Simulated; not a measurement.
Input

```yaml
crystal:
  lattice:
    - [-2.9482820705, 2.9504023641, 1.5888172585]
    - [2.9504023641, -2.9482820705, 1.5888172585]
    - [2.9460530976, 2.9460530976, -1.5849306445]
  atoms:
    - { symbol: Sn, position: [2.51472e-05, 0.9999748528, 1.0] }
    - { symbol: Sn, position: [0.7499748528, 0.2500251472, 0.5] }
hamiltonian:
  xc: r2scan
  pseudopotentials:
    kind: paw
    paw:
      Sn: "pseudopotentials/Sn.paw"
basis:
  ecutwfc: 500
  fft_grid_basis: typed
kpoints:
  mp_grid: { grid: [6, 6, 4], shift: [0, 0, 0] }
magnetization:
  spin_polarized: false
scf:
  occupations: { method: fermi_dirac, width: 0.1 }
```

Output

```
Engine: dft, aarch64-unknown-linux-gnu
Pseudopotentials: kind: paw
Pseudopotential: Sn, paw, valence charge 14, recommended cutoff 500 eV (meta_gga) 
Functional definition: r2SCAN
  parameter k0 = 0.174
  parameter k1 = 0.065
  parameter a1 = 4.9479
  exchange = r2scan_x(k0 = k0, k1 = k1, a1 = a1)
  correlation = r2scan_c
Crystal: 2 atoms, lattice volume = 55.240 Å³
Basis set: ecut = 500 eV, 1389 PW (Γ), exchange–correlation on 144×144×144 points (64 copies of the dense FFT grid, shifted against one another)
Bands: 18, of which v1, the nominal top of the filled ones, is band 14 counted from 1 (13 counted from 0)
Symmetry: 4 space group operations
Space group: C2/c (ITA 15), of the structure as read, at distance tolerance 3.8e-5 Å
k-points: 47 of 144
Non-local potential: Sn, projectors of the file, l = 0: 2, l = 1: 2, l = 2: 2, l = 3: 2
PAW form: soft (Blöchl's): semilocal exchange-correlation on the pseudo side does not see the compensation charge
PAW frozen core: Sn, regenerated for the run's functional (the file was generated under x = pbe(κ = 0.804, μ = 0.2195149727645171), c = pbe(β = 0.06672455060314922))
PAW one-centre angular grid: Sn, 590 points (default); XC on 249 of its mesh's 2787 points in the sphere
Initial density: superposition of atomic densities (neutral atoms: chi_scale 0, normalization atom), corrected by the library's trained network
Initial wavefunctions: pseudopotential atomic-orbital guess
Functional: x = r2scan, c = r2scan; τ floored in thin density (d = 2e-4 eV/Å³)
SCF iter   1: F=—  HF=-12077.049575 eV  |F-HF|=—  |Δ(HF+E_count)|=         —  Δρ=5.37e-3  dr2=6.93e-3  dr2_τ=1.57e-3  ethr=1.77e-3  ⟨swp⟩=5.6  Hψ=4236  notcnv=0
SCF iter   2: F=—  HF=-12077.067955 eV  |F-HF|=—  |Δ(HF+E_count)|=   1.84e-2  Δρ=2.77e-3  dr2=2.17e-3  dr2_τ=3.94e-5  ethr=2.48e-5  ⟨swp⟩=2.3  Hψ=1857  notcnv=0
SCF iter   3: F=—  HF=-12077.068788 eV  |F-HF|=—  |Δ(HF+E_count)|=   8.34e-4  Δρ=7.71e-4  dr2=2.45e-4  dr2_τ=8.44e-6  ethr=7.74e-6  ⟨swp⟩=2.0  Hψ=1034  notcnv=0
SCF iter   4: F=—  HF=-12077.068857 eV  |F-HF|=—  |Δ(HF+E_count)|=   6.82e-5  Δρ=1.83e-4  dr2=1.92e-5  dr2_τ=1.53e-7  ethr=8.75e-7  ⟨swp⟩=2.1  Hψ=1500  notcnv=0
SCF iter   5: F=—  HF=-12077.068870 eV  |F-HF|=—  |Δ(HF+E_count)|=   1.37e-5  Δρ=6.45e-5  dr2=2.43e-6  dr2_τ=3.69e-8  ethr=6.85e-8  ⟨swp⟩=2.0  Hψ=1033  notcnv=0
SCF iter   6: F=-12077.068872 eV  HF=-12077.068872 eV  |F-HF|=3.34e-8  |Δ(HF+E_count)|=   1.95e-6  Δρ=1.09e-5  dr2=5.46e-8  dr2_τ=1.71e-9  ethr=3.57e-10  ⟨swp⟩=1.8  Hψ=2697  notcnv=0
SCF 1 converged in 6 iterations: F = -12077.068872 eV  dr2 = 5.46e-8
SCF converged after 6 iterations
Free energy (F): -12077.068872 eV
Harris-Foulkes:  -12077.068872 eV  (|F-HF|=3.34e-8)
Internal energy: -12077.040844 eV  (E = F + TS)
E sigma→0 (E₀):  -12077.054858 eV
Entropy (-TS):   -0.028028 eV (-14.014 meV/atom)
Fermi energy:    10.507858 eV
--- Per-component energies (eV) ---
  E_band       = -189.165434
  E_kinetic    = 372.471235
  E_local      = -1725.184356  (includes V_loc(G=0)·N_el)
  E_nonlocal   = -65.657999
  E_hartree    = 1076.159233
  E_xc         = -749.239075
  E_vxc        = -208.820431  (∫ρ·V_xc dr)
  E_paw        = -8318.413226  (= ΣΔE_a)
  E_vpaw       = -727.561310  (= ΣTr[D̂ρ^β])
  E_aug_tail   = -0.000001  (compensation charges beyond the density's cutoff)
  E_vtau       = 13.276351  (kinetic-family band-sum trace: ∫τ·v_τ [+ j·A + Jᵃ·Aᵃ] dr)
  E_ewald      = -2668.647296
  E_core_change = 1.470640  (= ΣΔE_core)
  E_smearing   = -0.028028  (= −TS)
  E_closure    = -0.000000  (closes the sum)
  Σ components = -12077.068872   (vs F -12077.068872, Δ=0.00e0)
```

Time and hardware: the run behind this (2 atoms in its input) took 3.2 s (wall time) on 4 threads (processor not recorded). The program was a development build.
